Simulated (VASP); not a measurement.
# GaSb in VASP: single point with PBE

Aim: the single point of GaSb with PBE.

All numbers are computed with VASP 6.6.1; they aren't measurements. Logs are shortened: lines on timing, memory, paths and dates and some standing lists are left out, and cuts for length are marked.

## 1. Starting point

The cell holds a slab with vacuum, 2 atoms: a = 4.326 Å, b = 4.326 Å, c = 24.600 Å, α = 90.00°, β = 90.00°, γ = 120.00°.

The cell was built by a generator and needn't be a form met in nature.

## 2. Single point, PBE

Input file INCAR:

```
PREC = Accurate ; ENCUT = 520
EDIFF = 1E-6 ; ISMEAR = 0
SIGMA = 0.01 ; LREAL = False
LASPH = True ; NELM = 100
ALGO = Fast ; ISIF = 2
LWAVE = False ; LCHARG = False
LDIPOL = True ; IDIPOL = 3
DIPOL = 0.5 0.5 0.333 ; GGA = PE
NBANDS = 16
```

Input file KPOINTS:

```
regular mesh
0
Gamma
  6 6 1
```

Input file POSCAR:

```
GaSb
1.0
    4.3260953433      0.0000000000      0.0000000000
   -2.1630476717      3.7465084664      0.0000000000
    0.0000000000      0.0000000000     24.6000000000
Ga Sb
1 1
Direct
    0.3333333333      0.6666666667      0.3202174104
    0.6666666667      0.3333333333      0.3464492562
```

Potentials or basis: VASP PAW PBE potentials, release 64 (Ga_d, Sb).

On the command line:

```sh
$ cat potpaw_PBE.64/Ga_d/POTCAR potpaw_PBE.64/Sb/POTCAR > POTCAR
$ mpirun -np 1 vasp_std > vasp.out
```

OUTCAR:

```text
PREC = Accurate
   ENCUT = 520
   EDIFF = 1E-6
   ISMEAR = 0
   LREAL = False
   LASPH = True
   NELM = 100
   ISIF = 2
   GGA = PE

 ion  position               nearest neighbor table
   1  0.333  0.667  0.320-   2 2.58   2 2.58   2 2.58
   2  0.667  0.333  0.346-   1 2.58   1 2.58   1 2.58

  LATTYP: Found a hexagonal cell.
 ALAT       =     4.3260953433
 C/A-ratio  =     5.6864211368

  Lattice vectors:

 A1 = (   4.3260953433,   0.0000000000,   0.0000000000)
 A2 = (  -2.1630476717,   3.7465084664,   0.0000000000)
 A3 = (   0.0000000000,   0.0000000000,  24.6000000000)

Analysis of symmetry for initial positions (statically):
=====================================================================
 Subroutine PRICEL returns:
 Original cell was already a primitive cell.

 Routine SETGRP: Setting up the symmetry group for a
 hexagonal supercell.

 Subroutine GETGRP returns: Found  6 space group operations
 (whereof  6 operations were pure point group operations)
 out of a pool of 24 trial point group operations.

The static configuration has the point symmetry C_3v.

Analysis of symmetry for dynamics (positions and initial velocities):
=====================================================================
 Subroutine PRICEL returns:
 Original cell was already a primitive cell.

 Routine SETGRP: Setting up the symmetry group for a
 hexagonal supercell.

 Subroutine GETGRP returns: Found  6 space group operations
 (whereof  6 operations were pure point group operations)
 out of a pool of 24 trial point group operations.

The dynamic configuration has the point symmetry C_3v.

 Subroutine INISYM returns: Found  6 space group operations
 (whereof  6 operations are pure point group operations),
 and found     1 'primitive' translations

----------------------------------------------------------------------------------------

                                     Primitive cell

  volume of cell :     398.7107

  direct lattice vectors                    reciprocal lattice vectors
     4.326095343  0.000000000  0.000000000     0.231155331  0.133457592  0.000000000
    -2.163047672  3.746508466  0.000000000     0.000000000  0.266915185  0.000000000
     0.000000000  0.000000000 24.600000000     0.000000000  0.000000000  0.040650407

  length of vectors
     4.326095343  4.326095343 24.600000000     0.266915185  0.266915185  0.040650407

  position of ions in fractional coordinates (direct lattice)
     0.333333333  0.666666667  0.320217410
     0.666666667  0.333333333  0.346449256

  ion indices of the primitive-cell ions
   primitive index   ion index
                 1           1
                 2           2

----------------------------------------------------------------------------------------

 KPOINTS: regular mesh

Automatic generation of k-mesh.
 Grid dimensions read from file:
 generate k-points for:    6    6    1

 Generating k-lattice:

  Cartesian coordinates                     Fractional coordinates (reciprocal lattice)
     0.038525888  0.022242932  0.000000000     0.166666667  0.000000000  0.000000000
     0.000000000  0.044485864  0.000000000     0.000000000  0.166666667  0.000000000
     0.000000000  0.000000000  0.040650407     0.000000000  0.000000000  1.000000000

  Length of vectors
     0.044485864  0.044485864  0.040650407

  Shift w.r.t. Gamma in fractional coordinates (k-lattice)
     0.000000000  0.000000000  0.000000000

 Subroutine IBZKPT returns following result:
 ===========================================

 Found      7 irreducible k-points:

 Following reciprocal coordinates:
            Coordinates               Weight
  0.000000  0.000000  0.000000      1.000000
  0.166667 -0.000000  0.000000      6.000000
  0.333333  0.000000  0.000000      6.000000
  0.500000 -0.000000  0.000000      3.000000
  0.166667  0.166667  0.000000      6.000000
  0.333333  0.166667  0.000000     12.000000
  0.333333  0.333333  0.000000      2.000000
   k-points           NKPTS =      7   k-points in BZ     NKDIM =      7   number of bands    NBANDS=     16
   number of dos      NEDOS =    301   number of ions     NIONS =      2
   total plane-waves  NPLWV = 196608
   dimension x,y,z NGX =    32 NGY =   32 NGZ =  192
   dimension x,y,z NGXF=    64 NGYF=   64 NGZF=  384
   ions per type =               1   1
   NGX,Y,Z   is equivalent  to a cutoff of  12.30, 12.30, 12.98 a.u.
   NGXF,Y,Z  is equivalent  to a cutoff of  24.59, 24.59, 25.95 a.u.
 SYSTEM =  unknown system
   PREC   = accura    normal or accurate (medium, high low for compatibility)
   ISTART =      0    job   : 0-new  1-cont  2-samecut
   ICHARG =      2    charge: 1-file 2-atom 10-const
   ISPIN  =      1    spin polarized calculation?
   LNONCOLLINEAR =      F non collinear calculations
   LSORBIT =      F    spin-orbit coupling
   LASPH  =      T    aspherical Exc in radial PAW
   ENCUT  =  520.0 eV  38.22 Ry    6.18 a.u.   8.04  8.04 45.74*2*pi/ulx,y,z
   NELM   =    100;   NELMIN=  2; NELMDL= -5     # of ELM steps
   EDIFF  = 0.1E-05   stopping-criterion for ELM
   LREAL  =      F    real-space projection
   EDIFFG = 0.1E-04   stopping-criterion for IOM
   NSW    =      0    number of steps for IOM
   IBRION =     -1    ionic relax: 0-MD 1-quasi-New 2-CG
   NFREE  =      0    steps in history (QN), initial steepest desc. (CG)
   ISIF   =      2    stress and relaxation
   ISYM   =      2    0-nonsym 1-usesym 2-fastsym
   POTIM  = 0.5000    time-step for ionic-motion
   TEBEG  =    0.0;   TEEND  =   0.0 temperature during run
   PSTRESS=    0.0 pullay stress
   NELECT =      18.0000    total number of electrons
   NUPDOWN=      -1.0000    fix difference up-down
   EMIN   =  10.00;   EMAX   =-10.00  energy-range for DOS
   EFERMI =   0.00;   METHOD = LEGACY
   ISMEAR =     0;   SIGMA  =   0.01  broadening in eV -4-tet -1-fermi 0-gaus
   EFERMI_NEDOS =   21; number of points for ismear=-14 and -15
   IALGO  =     68    algorithm
   IMIX   =      4    mixing-type and parameters
     AMIX     =   0.40;   BMIX     =  1.00
     AMIX_MAG =   1.60;   BMIX_MAG =  1.00
  volume/ion in A,a.u.               =     199.36      1345.32
  Fermi-wavevector in a.u.,A,eV,Ry     =   0.582925  1.101569  4.623288  0.339802
  Thomas-Fermi vector in A             =   1.628023
   LORBIT       =      0    0 simple, 1 ext, 2 COOP (PROOUT), +10 PAW based schemes
   GGA     = PE    functional components
   LHFCALC =     F    Hartree Fock is set to
   AEXX    =    0.0000 exact exchange contribution
   IVDW    =     0    specifies the selected vdW correction
   LEPSILON=     F    determine dielectric tensor
   LRPA    =     F    only Hartree local field effects (RPA)
 non-spin polarized calculation
 RMM-DIIS sequential band-by-band and
 Gauss-broadening in eV      SIGMA  =   0.01
  energy-cutoff  :      520.00
  volume of cell :      398.71
 maximum number of plane-waves:     10770
   NGX = 17   NGY = 17   NGZ = 91

 dipolmoment           0.000000      0.000000     -0.000001 electrons x Angstroem

 number of electron      18.0000010 magnetization

 dipolmoment           0.000000      0.000000      0.042984 electrons x Angstroem

 Free energy of the ion-electron system (eV)
  ---------------------------------------------------
  ext. energy  EPLUGINS =         0.00000000
  ---------------------------------------------------
  free energy    TOTEN  =        -6.56579266 eV

  energy without entropy =       -6.56579266  energy(sigma->0) =       -6.56579266

 E-fermi :  -3.4863     XC(G=0):  -1.8218

 val. band max:       -3.5977980015   @ k =   0.3333   0.3333   0.0000
 cond. band min:      -2.7098441677   @ k =   0.0000   0.0000   0.0000
 fundamental gap:      0.8879538337
 Fermi energy:        -3.4862886441

 k-point     1 :       0.0000    0.0000    0.0000
  band No.  band energies     occupation
      1     -18.2373      2.00000
      2     -18.1785      2.00000
      3     -18.1785      2.00000
      4     -18.1232      2.00000
      5     -18.1232      2.00000
      6     -13.6585      2.00000
[... 8 lines left out ...]
     15       1.3193      0.00000
     16       1.8167      0.00000

 k-point     2 :       0.1667   -0.0000    0.0000
  band No.  band energies     occupation
      1     -18.2323      2.00000
      2     -18.1826      2.00000
      3     -18.1783      2.00000
      4     -18.1255      2.00000
      5     -18.1187      2.00000
      6     -13.4073      2.00000
[... 8 lines left out ...]
     15       1.5714      0.00000
     16       1.8649      0.00000

 k-point     3 :       0.3333    0.0000    0.0000
  band No.  band energies     occupation
      1     -18.2224      2.00000
      2     -18.1910      2.00000
      3     -18.1781      2.00000
      4     -18.1302      2.00000
      5     -18.1094      2.00000
      6     -12.7241      2.00000
[... 8 lines left out ...]
     15       3.1291      0.00000
     16       3.2685      0.00000

 k-point     4 :       0.5000   -0.0000    0.0000
  band No.  band energies     occupation
      1     -18.2172      2.00000
      2     -18.1955      2.00000
      3     -18.1781      2.00000
      4     -18.1326      2.00000
      5     -18.1046      2.00000
      6     -12.1594      2.00000
[... 8 lines left out ...]
     15       3.5167      0.00000
     16       3.6878      0.00000

 k-point     5 :       0.1667    0.1667    0.0000
  band No.  band energies     occupation
      1     -18.2245      2.00000
      2     -18.1887      2.00000
      3     -18.1785      2.00000
      4     -18.1287      2.00000
      5     -18.1122      2.00000
      6     -12.9330      2.00000
[... 8 lines left out ...]
     15       2.2555      0.00000
     16       2.7164      0.00000

 k-point     6 :       0.3333    0.1667    0.0000
  band No.  band energies     occupation
      1     -18.2150      2.00000
      2     -18.1961      2.00000
      3     -18.1792      2.00000
      4     -18.1320      2.00000
      5     -18.1058      2.00000
      6     -12.1986      2.00000
[... 8 lines left out ...]
     15       3.2933      0.00000
     16       3.5364      0.00000

 k-point     7 :       0.3333    0.3333    0.0000
  band No.  band energies     occupation
      1     -18.2055      2.00000
      2     -18.2035      2.00000
      3     -18.1803      2.00000
      4     -18.1326      2.00000
      5     -18.1046      2.00000
      6     -11.8326      2.00000
[... 8 lines left out ...]
     15       3.4202      0.00000
     16       3.4286      0.00000

------------------------ aborting loop because EDIFF is reached ----------------------------------------

 vacuum level on the upper side and lower side of the slab       (xc-potential included)         0.229        -0.242

  FORCE on cell =-STRESS in cart. coord.  units (eV):
  Direction    XX          YY          ZZ          XY          YZ          ZX
  --------------------------------------------------------------------------------------
  -------------------------------------------------------------------------------------
  Total        0.8811269      0.8811269      0.1317682     -0.0000000      0.0000000     -0.0000000
  in kB        3.5407162      3.5407162      0.5294967     -0.0000000      0.0000000     -0.0000000
  external PRESSURE =       2.5369764 kB  Pullay stress =       0.0000000 kB

 VOLUME and BASIS-vectors are now :
 -----------------------------------------------------------------------------
  energy-cutoff  :      520.00
  volume of cell :      398.71
      direct lattice vectors                 reciprocal lattice vectors
     4.326095343  0.000000000  0.000000000     0.231155331  0.133457592  0.000000000
    -2.163047672  3.746508466  0.000000000     0.000000000  0.266915185  0.000000000
     0.000000000  0.000000000 24.600000000     0.000000000  0.000000000  0.040650407

 POSITION                                       TOTAL-FORCE (eV/Angst)
 -----------------------------------------------------------------------------------
     -0.00000      2.49767      7.87735         0.000000      0.000000     -0.207576
      2.16305      1.24884      8.52265        -0.000000     -0.000000      0.207576
 -----------------------------------------------------------------------------------
    total drift:                               -0.000001      0.000001      0.000149

  FREE ENERGIE OF THE ION-ELECTRON SYSTEM (eV)
  ---------------------------------------------------
  free  energy   TOTEN  =        -6.5657926551 eV

  energy  without entropy=       -6.5657926551  energy(sigma->0) =       -6.56579266

 vacuum level on the upper side and lower side of the slab         1.551         1.053
```

Run time: 96 s. Hardware: 1 thread of Intel Xeon Platinum 8259CL at 2.50GHz (Skylake/Cascade Lake), shared host; peak memory 0.48 GiB.

Results:

- Free energy: -6.5658 eV
- Largest force: 0.208 eV/Å
- Band gap on the k mesh: 0.89 eV, indirect (least direct gap 0.96 eV)

Forces on the atoms (eV/Å):
```
Ga   0.000  0.000 -0.208
Sb   0.000  0.000  0.208
```

Caveat: spin-orbit coupling is left out, which moves the levels of the heavy elements. Expect the measured gap to be larger: semilocal functionals such as PBE lack the derivative discontinuity.
